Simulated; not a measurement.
ThAs2 in the UAs2-type structure

The computed numbers are results of PBE, scalar-relativistic (no spin polarisation) in a plane-wave PAW code at 420 eV, 8×8×4 k-mesh, Gaussian smearing of 0.05 eV. The datasets are the program's generated set soft_2.

```
Th As
1.0
     4.12770    0.00000    0.00000
     0.00000    4.12770    0.00000
     0.00000    0.00000    8.52722
Th As
2 4
Direct
  0.50000 0.00000 0.28088
  0.00000 0.50000 0.71912
  0.50000 0.00000 0.63941
  0.00000 0.50000 0.36059
  0.00000 0.00000 0.00000
  0.50000 0.50000 0.00000
```

The start was a prototype's sites filled with these elements; the Crystallography Open Database holds the compound in this structure.

Cell and atoms are those of this level's equilibrium.

The cell has space group P4/nmm (read at 0.01 Å). In it the stress is 0.01, 0.01, -0.03, 0.00, 0.00, 0.00 GPa and the largest force component 0.001 eV/Å. Each change below starts from this cell, without further relaxation. Stress is in GPa, positive in compression, in the order xx, yy, zz, yz, xz, xy; energies are counted from the cell above and are free energies with the smearing's entropy, which match forces and stress in a metal.

**Question.** What happens when atom 6 (As) is moved by 0.08 Å along y?

**Answer.** The energy changes by 6.9 meV per cell, and the force on it along the shift is -0.171 eV/Å (−F/u = 2.14 eV/Å²). Stress: 0.02, 0.05, 0.10, 0.28, 0.00, 0.00.
| atom | Fx (eV/Å) | Fy | Fz |
| --- | --- | --- | --- |
| Th1 | 0.000 | 0.132 | 0.032 |
| Th2 | 0.000 | -0.004 | -0.015 |
| As3 | 0.000 | 0.023 | -0.003 |
| As4 | 0.000 | -0.012 | 0.001 |
| As5 | 0.000 | 0.032 | -0.002 |
| As6 | 0.000 | -0.171 | -0.013 |
In a harmonic crystal the energy would rise by −½F·u = ½ × 2.14 × 0.08² eV = 6.9 meV, which matches.

**Question.** What happens when atom 5 (As) is moved by 0.20 Å along z?

**Answer.** The energy changes by 123.6 meV per cell, and the force on it along the shift is -1.253 eV/Å (−F/u = 6.26 eV/Å²). Stress: 0.92, -0.42, 0.54, 0.00, 0.00, 0.00.
```tsv
atom	Fx (eV/Å)	Fy	Fz
Th1	0.000	0.000	0.570
Th2	0.000	0.000	0.255
As3	0.000	0.000	0.123
As4	0.000	0.000	0.098
As5	0.000	0.000	-1.253
As6	0.000	0.000	0.207
```
In a harmonic crystal the energy would rise by −½F·u = ½ × 6.26 × 0.20² eV = 125.3 meV, which matches.

**Question.** What stress follows from an engineering strain of 3 % in xy, atoms carried along?

**Answer.** 0.12, 0.12, 0.15, 0.00, 0.00, -2.11 GPa; the energy changes by 29.6 meV per cell.
| atom | Fx (eV/Å) | Fy | Fz |
| --- | --- | --- | --- |
| Th1 | 0.000 | 0.000 | 0.003 |
| Th2 | 0.000 | 0.000 | -0.003 |
| As3 | 0.000 | 0.000 | -0.011 |
| As4 | 0.000 | 0.000 | 0.011 |
| As5 | 0.000 | 0.000 | 0.000 |
| As6 | 0.000 | 0.000 | 0.000 |
The change of the stress over the strain gives a clamped-atom stiffness of about 70 GPa for this component.
In a harmonic crystal the energy would rise by V(½Cε² − σ₀ε), with σ₀ the stress of the unstrained cell, = 28.7 meV, close to the run's value; the rest is anharmonic or numerical.

**Question.** A single strain component, atoms carried along, gave the stress 3.61, 1.67, 1.03, 0.00, 0.00, 0.00. Which component, and about how large?

**Answer.** An engineering strain of -2 % in xx; the energy changes by 32.5 meV per cell.

**Question.** All atoms and the cell are disturbed at random:
```xyz
6
Lattice="4.1770 -0.0446 -0.0044 -0.0446 4.1491 -0.0347 -0.0091 -0.0716 8.4988" Properties=species:S:1:pos:R:3 pbc="T T T"
Th    1.8391    0.0088    2.4801
Th    0.0075    2.0628    5.9496
As    2.1822   -0.1008    5.6394
As    0.2603    2.1745    2.9168
As   -0.2340    0.0262    0.0002
As    2.1255    1.8420   -0.0472
```
Give the energy change, the stress and the forces.

**Answer.** 1277.5 meV per cell; stress 2.82, 7.29, -0.40, -0.30, -1.58, 3.78 GPa.
```
atom  Fx (eV/Å)      Fy      Fz
 Th1      3.780   1.237  -0.864
 Th2      0.504  -0.337   0.758
 As3     -0.688   0.318  -1.035
 As4     -3.778  -1.552   1.157
 As5      0.052   0.060   0.049
 As6      0.130   0.274  -0.066
```

**Question.** All atoms and the cell are disturbed at random:
```
CELL_PARAMETERS angstrom
4.21238 -0.04071 0.01150
-0.04071 4.10693 0.00187
0.02376 0.00387 8.46555
ATOMIC_POSITIONS crystal
Th 0.47493 0.99768 0.28467
Th 0.98895 0.45875 0.74074
As 0.52441 0.97319 0.64452
As 0.01982 0.51863 0.34941
As 0.00224 0.02715 0.98737
As 0.48966 0.52461 0.99329
```
Give the energy change, the stress and the forces.

**Answer.** 773.9 meV per cell; stress -0.86, 3.29, 3.26, -2.55, 0.03, 2.24 GPa.
```tsv
atom	Fx (eV/Å)	Fy	Fz
Th1	1.372	0.736	-0.437
Th2	0.778	1.687	-2.742
As3	-0.834	-0.304	0.040
As4	-1.287	-0.795	0.566
As5	-0.059	-1.180	1.918
As6	0.029	-0.144	0.655
```

For elements this heavy, spin–orbit coupling would shift levels and gaps; it isn't included here.

Time and hardware: 7 timed runs behind this (PBE single point; inputs of 6 atoms) took 5.1 to 26 s of wall time each (median 14 s), on 4 threads of Intel Xeon Platinum 8488C (Sapphire Rapids). Launch command: `dft run input.yaml --threads 4 --pin off --max-ram 8192MiB --backend cpu --events-out ev --progress --plain --runs-dir out`. The hosts were shared with other jobs. The program was a development build.
